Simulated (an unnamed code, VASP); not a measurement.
## Two plane-wave programs on Li2O

```
O Li
1.0
     0.00000    2.33713    2.28637
     2.33713    0.00000    2.28637
     2.33713    2.33713    0.00000
O Li
1 2
Direct
  0.00000 0.00000 0.00000
  0.25000 0.25000 0.25000
  0.75000 0.75000 0.75000
```

Change from the starting cell: biaxial_xy strain +2.2%.

Alike in both runs: task single point; functional PBE; k mesh 10 × 10 × 10; occupations fermi-dirac, width 0.02 eV; no spin polarisation.

|  | VASP | unnamed code |
| --- | --- | --- |
| version | VASP 6.6.1 | unnamed code |
| potentials or method | VASP PAW PBE potentials, release 64 (O, Li_sv) | plane waves, PAW |
| plane-wave cutoff (eV) | 520 | 420 |
| valence electrons in the cell | 12 | 12 |

VASP gave:

- gap on the k mesh at the Fermi level (eV): 4.86

Task: What did the unnamed code give for the same quantities?

Result: gap on the k mesh at the Fermi level (eV): 4.88.

With one functional, cell and mesh, what is left measures potentials, basis and numerics.

 A k mesh can miss the band edges.

Run times:

- unnamed code: 1.2 s of wall time on 4 threads (processor not recorded), started by `dft run input.yaml --threads 4 --pin off --max-ram 3686MiB --backend cpu --events-out ev --progress --plain --runs-dir out`.

Each time is that of a single run on a shared host, so it is rough. A time includes anything else that the run computed. The unnamed code was a development build.
